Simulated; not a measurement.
BaBr2 (3R-MoS2 type), relaxed with r2SCAN+rVV10. It is trigonal, R3m (No. 160); a = 4.633 Å, c = 19.542 Å in the conventional setting, 40.36 Å³ an atom. Around Ba lie 6 Br at 3.23–3.24 Å; around Br lie 3 Ba at 3.23 Å; around Br lie 3 Ba at 3.24 Å.

```
Ba Br
1.0
     2.31648    1.33742    6.51409
    -2.31648    1.33742    6.51409
     0.00000   -2.67484    6.51409
Ba Br
1 2
Direct
  0.00039 0.00039 0.00039
  0.42646 0.42646 0.42646
  0.23982 0.23982 0.23982
```

3 runs of the program on this cell differ in the functional (and in the settings that go with it). Levels are in eV from each run's valence top; v1 is the last filled band, c1 the first empty one.

Run A, mean stress +0.9 GPa (compression positive):
```
point     v4     v3     v2     v1    c1    c2
    Γ  -1.18  -1.16  -1.16   0.00  3.61  5.07
    T  -1.34  -1.08  -0.97  -0.97  4.41  4.66
   H₂  -1.57  -1.23  -1.05  -0.47  3.93  5.25
```

Run B, mean stress +0.6 GPa (compression positive):
```
point     v4     v3     v2     v1    c1    c2
    Γ  -1.27  -1.23  -1.23   0.00  5.36  7.01
    T  -1.44  -1.16  -1.04  -1.04  6.20  6.54
   H₂  -1.70  -1.33  -1.14  -0.51  5.74  7.20
```

Run C, mean stress +0.6 GPa (compression positive):
```
point     v4     v3     v2     v1    c1    c2
    Γ  -1.26  -1.22  -1.22   0.00  4.66  6.26
    T  -1.42  -1.14  -1.03  -1.03  5.48  5.80
   H₂  -1.68  -1.31  -1.12  -0.50  5.01  6.45
```

Q: Match the runs to PBE, HSE06, PBE0.

A: A is PBE, B is PBE0, C is HSE06. In order of the gap: PBE 3.61, HSE06 4.66, PBE0 5.36 eV.

Simulation only: spin-unpolarised, and no claim that this is the phase found in nature.

Spin-orbit coupling is left out.

The program warns that its thresholds are loose for a hybrid's stress.

Cost: 5 timed runs behind this (inputs of 3 atoms) took 19 s to 6.9 min of wall time each (median 2.5 min), on 2 threads of Intel Xeon at 2.5 GHz (Skylake/Cascade Lake). For example: PBE band structure, 19 s; r2SCAN+rVV10 relaxation, 2.5 min; PBE0 single point, 4.6 min; HSE06 single point, 6.9 min. The times give a sense of scale, and aren't a controlled comparison. The hosts were shared, so the times are rough. The program was a development build.
